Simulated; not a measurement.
Level of theory: DFT PBE, scalar-relativistic, plane waves, PAW. Cutoff 420 eV, Γ-centred meshes of about 0.25 Å⁻¹ or finer for metals and 0.3 Å⁻¹ for insulators (2π included), Gaussian smearing. No spin polarisation.

Temperature and zero-point effects are left out.

Two forms of Si3Ge2 were relaxed alike.

A.

```yaml
crystal:
  lattice:
    - [1.97174, 1.13839, 16.10922]
    - [-1.97174, 1.13839, 16.10922]
    - [0.00000, -2.27677, 16.10922]
  atoms:
    - { symbol: Si, position: [0.22366, 0.22366, 0.22366] }
    - { symbol: Si, position: [0.17456, 0.17456, 0.17456] }
    - { symbol: Si, position: [0.57268, 0.57268, 0.57268] }
    - { symbol: Si, position: [0.77634, 0.77634, 0.77634] }
    - { symbol: Si, position: [0.82544, 0.82544, 0.82544] }
    - { symbol: Si, position: [0.42732, 0.42732, 0.42732] }
    - { symbol: Ge, position: [0.02563, 0.02563, 0.02563] }
    - { symbol: Ge, position: [0.97437, 0.97437, 0.97437] }
    - { symbol: Ge, position: [0.62285, 0.62285, 0.62285] }
    - { symbol: Ge, position: [0.37715, 0.37715, 0.37715] }
```

B.

```yaml
crystal:
  lattice:
    - [-1.97074, 9.85961, 2.78763]
    - [1.97074, -9.85961, 2.78763]
    - [1.97074, 9.85961, -2.78763]
  atoms:
    - { symbol: Si, position: [0.87821, 0.12821, 0.75000] }
    - { symbol: Si, position: [0.52472, 0.87072, 0.65400] }
    - { symbol: Si, position: [0.71671, 0.87072, 0.84600] }
    - { symbol: Si, position: [0.12179, 0.87179, 0.25000] }
    - { symbol: Si, position: [0.47528, 0.12928, 0.34600] }
    - { symbol: Si, position: [0.28329, 0.12928, 0.15400] }
    - { symbol: Ge, position: [0.32835, 0.88144, 0.44691] }
    - { symbol: Ge, position: [0.06547, 0.11856, 0.94691] }
    - { symbol: Ge, position: [0.93453, 0.88144, 0.05309] }
    - { symbol: Ge, position: [0.67165, 0.11856, 0.55309] }
```

Question: Which arrangement of the elements on these sites is preferred, and by what margin?

Answer: B is lower, by 5 meV/atom. The two share one framework of sites and differ in which element sits where. A has Si and Ge ordered on diamond sites, space group R-3m (No. 166), 21.7 Å³/atom and a gap of 0.29 eV on its mesh; B has Si and Ge ordered on diamond sites, space group Imma (No. 74), 21.7 Å³/atom and a gap of 0.41 eV. Counting Ge atoms around Si (those within 1.25 times the shortest such distance or 1.15 times the sum of covalent radii; a plus sign parts nearer from farther groups; the shortest distance is added where it is long for a bond; a slash parts the counts of unlike sites), A has Si 1/3+3 from 3.9 Å/3+10 from 6.0 Å and B has Si 1/2+4 from 3.9 Å. Both come from trial cells of a structure search.

Kohn–Sham gaps at this level usually fall short of measured ones. Small gaps are read on the mesh alone, and bands can cross between its points. Cells relaxed within their symmetry can be saddle points.

Time and hardware: of two of the runs behind this (PBE cell relaxation; inputs of 10 atoms), the shorter needed 8.7 min of wall time and the longer 14 min, on one thread of Arm Neoverse V2. Launch command: `dft run input.yaml --threads 1 --pin off --max-ram 2560MiB --backend cpu --events-out ev --progress --plain --runs-dir out`. The hosts were shared with other jobs. The program was a development build.
